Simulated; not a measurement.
Level of theory: DFT PBE, scalar-relativistic, plane waves, PAW. All cells share a 420 eV cutoff and Γ-centred k meshes spaced at most about 0.3 Å⁻¹ (about 0.25 or finer for metals, 2π included). No spin polarisation.

All energies are static (0 K, no zero-point motion).

Two relaxed structures of Zr₂OF₂:

1.

```
CELL_PARAMETERS angstrom
3.47545 0.00000 0.00000
-1.73772 3.00982 0.00000
0.00000 0.00000 7.57610
ATOMIC_POSITIONS crystal
Zr 0.00000 0.00000 0.17502
Zr 0.33333 0.66667 0.50733
O 0.33333 0.66667 0.22921
F 0.66667 0.33333 0.01822
F 0.00000 0.00000 0.68023
```

2.

```
CELL_PARAMETERS angstrom
3.95058 0.00000 0.00000
0.00000 3.32805 0.00000
-1.16926 0.00000 5.46881
ATOMIC_POSITIONS crystal
Zr 0.78659 0.00000 0.17633
Zr 0.10639 0.50000 0.80117
O 0.25779 0.00000 0.04832
F 0.17048 0.00000 0.54449
F 0.68615 0.50000 0.43874
```

Question: Which would you expect to be lower, and how large is the difference?

Answer: Cell 1 is lower, by 18 meV/atom. Cell 1 has space group P3m1 (No. 156), 15.8 Å³/atom and no gap on its mesh; cell 2 has space group Pm (No. 6), 14.4 Å³/atom and no gap. Counting F or O atoms around Zr (for each partner element, those within 1.25 times its shortest distance or 1.15 times the sum of covalent radii, where it is the nearest in units of that sum or under 1.3; a plus sign parts groups by distance over the sum of covalent radii; a slash parts the counts of unlike sites), cell 1 has Zr 1+3/3+3 and cell 2 has Zr 5. Both come from invented guesses.

The k mesh leaves some 4 meV/atom of noise in the energy of each metallic cell. Weakly bound directions are ill-defined at this level, which has no dispersion term (P3m1), and this can change margins and order among such cells. Cells relaxed within their symmetry can be saddle points.
